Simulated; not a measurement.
Level of theory: DFT PBE, scalar-relativistic, plane waves, PAW. All cells share a 420 eV cutoff and Γ-centred k meshes spaced about 0.3 Å⁻¹ or finer (0.25 for metals, 2π included). No spin polarisation.

Temperature and zero-point effects are left out.

Two relaxed structures of NaSr₂:

A.

```
Na Sr
1.0
     6.55087    0.00000    0.00000
    -3.27544    5.67322    0.00000
     0.00000    0.00000    7.99182
Na Sr
2 4
Direct
  0.66667 0.33333 0.75000
  0.33333 0.66667 0.25000
  0.33333 0.66667 0.75000
  0.66667 0.33333 0.25000
  0.00000 0.00000 0.50000
  0.00000 0.00000 0.00000
```

B.

```
Na Sr
1.0
     4.20260    0.00000    0.00000
    -2.10130    3.63956    0.00000
     0.00000    0.00000   19.90842
Na Sr
2 4
Direct
  0.33333 0.66667 0.37493
  0.66667 0.33333 0.87493
  0.33333 0.66667 0.03790
  0.66667 0.33333 0.53790
  0.00000 0.00000 0.21217
  0.00000 0.00000 0.71217
```

Question: Which form is favoured at zero pressure, and by what margin per atom?

Answer: A is lower, by 9 meV/atom. A has the Ni2In type, space group P6_3/mmc (No. 194), 49.5 Å³/atom and no gap on its mesh; B has space group P6_3mc (No. 186), 50.8 Å³/atom and no gap. Counting all near atoms (those within 1.25 times the shortest distance at each site; a slash parts the counts of unlike sites), A has Na 11, Sr 11/14 and B has Na 12, Sr 12. Even the lower one lies +0.04 eV/atom against the reference forms of the elements (uncorrected), so neither is stable at this level. In A, Na is surrounded by 5 Sr at 3.78–4.00 Å and 6 Sr at 4.28 Å; Sr on a site of symmetry -6m2 has 5 Na at 3.78–4.00 Å and 6 Sr at 4.28 Å; Sr on a site of symmetry -3m has 2 Sr at 4.00 Å, 6 Na at 4.28 Å and 6 Sr at 4.28 Å. In B, around Na lie 6 Sr at 4.05 Å and 6 Na at 4.20 Å; around Sr on its first site lie 3 Na at 4.05 Å and 9 Sr at 4.20–4.23 Å; around Sr on its second site lie 3 Na at 4.05 Å and 9 Sr at 4.20–4.23 Å. Both come from trial cells of a structure search, whose lowest cell (I4/mmm, 49.0 Å³/atom) lies 28 meV/atom below the lower of the two.

For metals, differences of a few meV/atom aren't resolved. With atoms moved at random, A came back. B had no clear such test and can be a saddle point. Some types were kept out of the candidates beforehand, so the set may lack a known form.

Cost: 3 of the runs behind this (PBE cell relaxation; inputs of 3 to 6 atoms) took 17 to 65 s of wall time each, on one thread of AMD EPYC 9R45 (Zen 5). Launch command: `dft run input.yaml --threads 1 --pin off --max-ram 2560MiB --backend cpu --events-out ev --progress --plain --runs-dir out`. The hosts were shared, so the times are rough. The program was a development build.
